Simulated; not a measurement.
Below is a relaxed structure of TaS2. The cell was found from a structure generator's guess, not taken from experiment.

Level of theory: DFT PBE, scalar-relativistic, plane waves, PAW. Cutoff 420 eV, Γ-centred mesh, Gaussian smearing, no spin polarisation.

This is a two-dimensional sheet: the third axis spans vacuum and isn't periodic.

```cif
data_structure
_symmetry_space_group_name_H-M 'P 1'
_symmetry_Int_Tables_number 1
_cell_length_a 3.3790
_cell_length_b 3.3790
_cell_length_c 29.8967
_cell_angle_alpha 90.000
_cell_angle_beta 90.000
_cell_angle_gamma 120.000
_cell_volume 295.61
loop_
_atom_site_label
_atom_site_type_symbol
_atom_site_fract_x
_atom_site_fract_y
_atom_site_fract_z
_atom_site_occupancy
Ta1 Ta 0.00000 0.00000 0.30104 1
S1 S 0.33333 0.66667 0.24978 1
S2 S 0.66667 0.33333 0.35230 1
```

Energies over the elements count from the elements' standard structures at the same level, with no fitted energy shifts.

Task: What layer group does it have?

Result: p-3m1 (No. 72). In-plane cell: a = 3.379 Å, b = 3.379 Å, γ = 120.0°, thickness 3.06 Å between the outermost nuclei. Ta at height 1.53 Å has 6 S at 2.48 Å; S at height 0.00 Å has 3 Ta at 2.48 Å.

Task: How far does it lie from the elements in energy?

Result: −1.04 eV/atom. A negative formation energy is needed for stability but isn't enough: competing phases decide.

Task: Is it a metal?

Result: Yes, bands cross the Fermi level on the 18×18×1 mesh.

The last run used an 18×18×1 mesh for its 3-atom cell and Gaussian smearing of 0.10 eV. Spin–orbit coupling, which can matter for Ta, is left out. An odd number of electrons in the primitive cell allows no gap without spin; a larger cell or a magnetic state could open one. The reference form of S is held partly by dispersion forces, which this level lacks. A later test with randomly moved atoms came back to the same energy, though modes that don't fit the test's cell weren't probed.

Wall times with 3 atoms in the input, where recorded: PBE single point (3 runs), 2 to 7.6 s each; PBE cell relaxation, 15 s. They ran on one thread of Intel Xeon 6975P-C (Granite Rapids). Launch command: `dft run input.yaml --threads 1 --pin off --max-ram 3072MiB --backend cpu --events-out ev --progress --plain --runs-dir out`. Each time covers all that its run computed. The hosts were shared, and the program was a development build.
